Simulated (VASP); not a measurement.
Runs of VASP 6.6.1 on TeIrSe. The cell holds a slab with vacuum, 3 atoms: a = 3.498 Å, b = 3.498 Å, c = 32.000 Å, α = 90.00°, β = 90.00°, γ = 120.00°. The cell was built by a generator and needn't be a form met in nature.

```csv
spin,cell,k mesh,further INCAR settings,gap on the mesh (eV),largest force (eV/Å),work function (eV)
off,"strain along x -0.020, atoms relaxed",15 × 15 × 1,ALGO = Fast; EDIFF = 1e-06; NBANDS = 18,none,0.05,4.18
"collinear, typed start","P3m1, 113.01 Å³/atom",6 × 6 × 1,ALGO = Fast; EDIFF = 1e-06; NBANDS = 22,none,0.79,-
off,"P3m1, 115.49 Å³/atom",15 × 15 × 1,ALGO = Fast; EDIFF = 1e-06; NBANDS = 18,none,0.05,(a)
off,"P3m1, 116.45 Å³/atom",15 × 15 × 1,ALGO = Fast; EDIFF = 1e-07; NBANDS = 18,none,0.12,-
```

Alike in all rows: task single point; level PBE+D3(BJ); potentials or basis VASP PAW PBE potentials, release 64 (Ir, Se, Te); cutoff (eV) 520; smearing gaussian 0.1 eV.

Task: Fill in the values left out.

Result: (a) 4.26.

A k mesh can miss the band edges, and the runs leave out spin-orbit coupling on Ir, Se, Te.

A gap of «none» marks a metal or a gap under the smearing width.

Cost: 4 timed runs behind this (PBE+D3(BJ) single point; inputs of 3 atoms) took 3.5 to 7.3 min of wall time each, on one MPI rank of Intel Xeon 6975P-C (Granite Rapids). Launch command: `mpirun -np 1 vasp_std > vasp.out`. The hosts were shared with other jobs, which can slow a run.
